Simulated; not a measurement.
O-17 NMR of the central transition in K2ZnP2O7

Cell: a structure deposited in the COD whose atoms were relaxed with PBE, the cell held.

Space group P4_2/mnm (No. 136); a = 7.8580, c = 11.3220 Å.

```csv
site,Wyckoff,site symmetry,x,y,z
K1,4f,m.2m,0.8140,0.1860,0.5000
K5,4g,m.2m,0.8510,0.1490,0.0000
Zn,4d,-4..,0.5000,0.0000,0.2500
P,8j,..m,0.1378,0.1378,0.2847
O21,8j,..m,0.1365,0.1365,0.1518
O29,16k,1,0.3054,0.0795,0.3443
O45,4e,2.mm,0.0000,0.0000,0.3370
```

One atom of each set is listed.

All values are calculated (DFT, r2SCAN, plane waves and PAW, scalar-relativistic, 500 eV cutoff, Γ-centred 3×3×2 k-points, Fermi–Dirac smearing 0.02 eV), not measured.

O-17 has I = 5/2 and Q = -25.58 mb (Pyykkö 2018); at 16.4 T its Larmor frequency is ν₀ = 94.7 MHz. Only the quadrupole interaction is simulated: positions count from each site's isotropic chemical shift, and J coupling is left out, as are shift anisotropy and dipolar coupling, which fast spinning averages.

Task: Give C_Q, η, the quadrupolar product P_Q = |C_Q|(1 + η²/3)^½, the second-order isotropic shift and the breadth of the pattern (fast magic-angle spinning) for each O site.

Result: 

| site | first shell | C_Q (MHz) | η | P_Q (MHz) | δ_QIS (ppm) | breadth (kHz) |
| --- | --- | --- | --- | --- | --- | --- |
| O21 | 1 P at 1.51 Å; also 3 K at 2.62–2.83 Å, 2 Zn at 3.25 Å | -5.14 | 0.05 | 5.14 | -17.7 | 3.65 |
| O29 | 1 P at 1.55 Å, 1 Zn at 1.97 Å, angle 121°; also 2 K at 2.79–2.89 Å | -5.90 | 0.40 | 6.05 | -24.5 | 5.37 |
| O45 | 2 P at 1.64 Å, angle 138°; also 2 K at 2.77 Å | -8.32 | 0.41 | 8.55 | -48.9 | 10.7 |

δ_QIS = −(ν_Q²/30ν₀²)[I(I+1) − 3/4](1 + η²/3) × 10⁶ ppm with ν_Q = 3|C_Q|/[2I(2I−1)]; it falls as 1/B₀² in ppm, and the breadth as 1/B₀ in kHz.

At O21 V_zz points along its bond to P (within 1°). At O29 V_zz points along the shorter of its two bonds, to P (within 11°). At O45 V_zz runs parallel to the line that joins its two neighbours (within 1°).

The largest force is 0.7 eV/Å, so the atoms aren't at the calculated equilibrium and relaxing them would move these values. The database entry as given showed forces above 3 eV/Å or a pressure above 30 GPa, though relaxing it moves no atom far.

Time and hardware: the run behind this (48 atoms in its input) needed 3.3 min on one thread of Intel Xeon Platinum 8259CL (Skylake/Cascade Lake). Command: `dft run input.yaml --threads 1 --pin off --max-ram 3072MiB --backend cpu --events-out ev --progress --plain --runs-dir out`. The host was shared, and the program was a development build.
